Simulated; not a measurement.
Level of theory: DFT PBE, scalar-relativistic, plane waves, PAW. All cells share a 420 eV cutoff and Γ-centred k meshes spaced about 0.3 Å⁻¹ or finer (0.25 for metals, 2π included). Collinear spin where magnetic atoms keep a moment.

This relaxed VCrO₄ cell comes from a structure search over trial cells. It has ferromagnetic moments up to 1.9 μB.

```
V Cr O
1.0
     3.17708   -3.21316    0.00000
     3.17708    3.21316    0.00000
     0.00000    0.00000    2.87777
V Cr O
1 1 4
Direct
  0.00000 0.00000 0.00000
  0.50000 0.50000 0.50000
  0.19725 0.80275 0.50000
  0.80275 0.19725 0.50000
  0.30061 0.30061 0.00000
  0.69939 0.69939 0.00000
```

Wave vectors count in units of this cell's reciprocal vectors.

Problem. Is this structure dynamically stable, and if not, what does it turn into?

Solution. No. The phonons at Γ go imaginary, to 119i cm⁻¹ at q = (0.00, 0.00, 0.00). (Phonon run: 8×8×10 k mesh, Gaussian smearing of 0.10 eV.) With atoms moved at random and symmetry off, it falls by 8 meV/atom into Cmm2 (No. 35). Conventional cell: a = 6.237 Å, b = 6.511 Å, c = 2.950 Å. V is surrounded by 2 O at 1.75 Å, 2 O at 1.88 Å and 2 O at 2.19 Å; around Cr lie 6 O at 1.93–1.96 Å; around O on its first site lie 1 V at 1.75 Å, 1 Cr at 1.96 Å and 1 V at 2.19 Å; O on its second site has 1 V at 1.88 Å and 2 Cr at 1.93–1.96 Å.

```
V Cr O
1.0
     3.11867   -3.25564    0.00000
     3.11867    3.25564    0.00000
     0.00000    0.00000    2.94995
V Cr O
1 1 4
Direct
  0.50000 0.50000 0.08295
  0.00000 0.00000 0.48857
  0.69849 0.30151 0.48279
  0.30151 0.69849 0.48279
  0.79679 0.79679 0.98149
  0.20321 0.20321 0.98149
```

In such compounds of Cr and V a zero gap at this level may well be an artefact, since no Hubbard U is applied. Phonons of metals hang on the k mesh and the smearing.

Wall-clock times, where recorded: PBE cell relaxation (2 runs, 6 atoms), 88 s to 2.5 min each on 1 to 4 threads; PBE phonon run, 5.1 min on 3 threads. They ran on Arm Neoverse V2. Launch command of the longest: `dft run input.yaml --threads 3 --pin off --max-ram 7680MiB --backend cpu --events-out ev --progress --plain --runs-dir out`. This isn't a like-for-like benchmark. The hosts were shared with other jobs. The program was a development build.
